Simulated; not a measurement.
**B₂O₃: short dynamics, then relaxation**

A packing of 15 atoms, thrown in at random and pushed apart as soft spheres with like charges further apart (6 B, 9 O) went through Langevin stages in a fixed cell of 12.40 Å³/atom, at one k point, without spin and with a Fermi–Dirac width of kT (0.05 eV at least). All numbers below come from DFT PBE, scalar-relativistic, plane waves, PAW.

| thermostat (K) | duration (fs) | friction (1/fs) | cutoff (eV) | mean T (K) | mean P (GPa) | mean square displacement (Å²) |
| --- | --- | --- | --- | --- | --- | --- |
| 3400 | 36 | 0.030 | 320 | 6060 | 10.1 | 0.54 |
| 3400 | 375 | 0.030 | 420 | 3417 | 8.9 | 3.31 |
| 2450 | 375 | 0.030 | 420 | 2327 | 6.5 | 0.89 |
| 1360 | 375 | 0.030 | 420 | 1360 | 6.5 | 0.32 |
| 300 | 375 | 0.030 | 420 | 270 | 6.1 | 0.04 |

Means run over the second half of a stage; pressure includes the kinetic part; displacements count from the stage's start, the atoms' common shift taken off.

Cell and atoms were then relaxed on coarser meshes and computed once more: Cutoff 420 eV; k points 3×3×4 on the computed 15-atom cell (Γ-centred); Gaussian smearing, width 0.02 eV; no spin polarisation.

**Question.** What structure is left?

**Answer.** One draw of many: 16.32 Å³/atom with a gap on the mesh of 6.23 eV, 2.38 eV/atom below the elements' standard states (static lattices, no corrections for gases) (a random packing after short dynamics, relaxed).

Counting as bonded all pairs within 1.2 times the summed covalent radii:

| atom → neighbour | mean count | mean length (Å) | spread (Å) |
| --- | --- | --- | --- |
| B → O | 3.00 | 1.38 | 0.01 |
| O → B | 2.00 | 1.38 | 0.01 |

Angles between all pairs of such bonds at an atom (mean ± spread): 120 ± 2° at B, 129 ± 7° at O.

```xyz
15
Lattice="7.0877 0.5507 1.1363 0.5443 6.4509 -0.0235 1.1073 -0.0118 5.5675" Properties=species:S:1:pos:R:3 pbc="T T T"
B     3.4378    3.1376    3.1983
B     1.1716    4.0829    2.7852
B     6.3078    5.9569    3.5120
B     5.0286    1.7050    4.5458
B     6.5781    3.8440    2.4207
B     4.8550    2.4930    1.1971
O     3.7190    2.7995    1.8982
O     6.1222    2.8536    1.5986
O     4.2172    2.7827    4.2783
O     5.8407    4.9986    2.6236
O     7.5126    5.7768    4.1612
O     0.7035    3.1132    1.9151
O     2.3367    3.9140    3.4732
O     5.8801    1.7460    5.6092
O     4.9793    0.6131    3.7053
```

An odd mesh misses points on the zone edge, so a gap read on it can be too wide.

Cost: 6 runs of about 16 core-minutes in all (earlier runs that led there not counted), on Arm Neoverse V1 (shared hosts).